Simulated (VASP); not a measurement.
# WS₂: electric field gradients, by spin-orbit coupling

WS₂, P6_3/mmc (no. 194), 6 atoms in the cell.

| Spin-orbit coupling | Vzz of S (V/Å²) | Vzz of W (V/Å²) | Time (s) |
|---|---|---|---|
| no | -46.55 | -157.16 | 16 |
| yes | -45.49 | -158.96 | 87 |

Limits: row 1: spin-orbit coupling is left out, which can matter next to heavy atoms.

## Input of the first row

INCAR:
```
SYSTEM = WS2
GGA = PE
PREC = Accurate
ENCUT = 400
EDIFF = 1E-7
LREAL = .False.
LASPH = .True.
ALGO = Normal
NELM = 120
LWAVE = .False.
LCHARG = .False.
ISMEAR = 0
SIGMA = 0.02
KPAR = 4
LEFG = .True.
QUAD_EFG = 0 -67.8
```

KPOINTS:
```
k-points
0
Gamma
  9 9 2
```

POSCAR:
```
WS2
1.0
    3.1800000000      0.0000000000      0.0000000000
   -1.5900000000      2.7539607840      0.0000000000
    0.0000000000      0.0000000000     12.5000000000
W S
2 4
Direct
    0.6666666667      0.3333333333      0.7500000000
    0.3333333333      0.6666666667      0.2500000000
    0.6666666667      0.3333333333      0.3750000000
    0.3333333333      0.6666666667      0.8750000000
    0.6666666667      0.3333333333      0.1250000000
    0.3333333333      0.6666666667      0.6250000000
```

Commands:
```
cat potpaw_PBE.64/W_sv/POTCAR potpaw_PBE.64/S/POTCAR > POTCAR
mpirun -np 4 vasp_std > vasp.out
```

Changes of the last row against the first:
```
+ LSORBIT = True
+ MAGMOM = 18*0
+ GGA_COMPAT = False
- mpirun -np 4 vasp_std > vasp.out
+ mpirun -np 4 vasp_ncl > vasp.out
```

VASP 6.6.1 took 16 s on 4 cores (Intel Xeon Platinum 8488C (Sapphire Rapids)), a shared host.
